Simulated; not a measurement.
# Field gradients at the nuclei in ZrO2 under strain

The cell is a structure deposited in the COD, relaxed with PBE at fixed cell and then changed (z compressed by 1 %, ions relaxed).

```yaml
crystal:
  lattice:
    - [0.00000, 2.54500, 2.51955]
    - [2.54500, 0.00000, 2.51955]
    - [2.54500, 2.54500, 0.00000]
  atoms:
    - { symbol: Zr, position: [0.00000, 0.00000, 0.00000] }
    - { symbol: O, position: [0.25000, 0.25000, 0.25000] }
    - { symbol: O, position: [0.75000, 0.75000, 0.75000] }
```

Sites (sets of like atoms) are named by element and the number of their first atom in this list.

All values are calculated (DFT, PBE, plane waves and PAW, scalar-relativistic, 420 eV cutoff, Γ-centred 10×10×10 k-points, Fermi–Dirac smearing 0.02 eV), not measured.

V_zz is the principal component of the electric field gradient with the largest magnitude, η = (V_xx − V_yy)/V_zz and C_Q = eQV_zz/h.

⁹¹Zr: I = 5/2, Q = -176.0 mb; 17O: I = 5/2, Q = -25.58 mb. Quadrupole moments are those of Pyykkö's year-2017 table.

(1) Give the quadrupolar parameters of the distinct sites.

## Answers

(1) 

```csv
site,atoms (order as listed),first shell,"V_xx, V_yy, V_zz (10²¹ V/m²)",η,C_Q (MHz)
Zr,1,8 O at 2.20 Å,"-0.26, -0.26, 0.52",0.00,-2.20
O,"2, 3",4 Zr at 2.20 Å,"0.16, 0.16, -0.31",0.00,0.195
```

An axis of threefold or higher order runs through Zr and O, so V_zz lies along it and η is zero.

Without spin–orbit coupling (the program notes it for Zr) the gradients can shift by some per cent, and by up to a factor of two, as the program warns. At this changed cell the PBE pressure is 6 GPa.

The run behind this (3 atoms in its input) took 4 s of wall time on one thread of Intel Xeon Platinum 8488C (Sapphire Rapids), with a peak memory of 0.46 GiB. Launch command: `dft run input.yaml --threads 1 --pin off --max-ram 3072MiB --backend cpu --events-out ev --progress --plain --runs-dir out`. The host was shared, and the program was a development build.
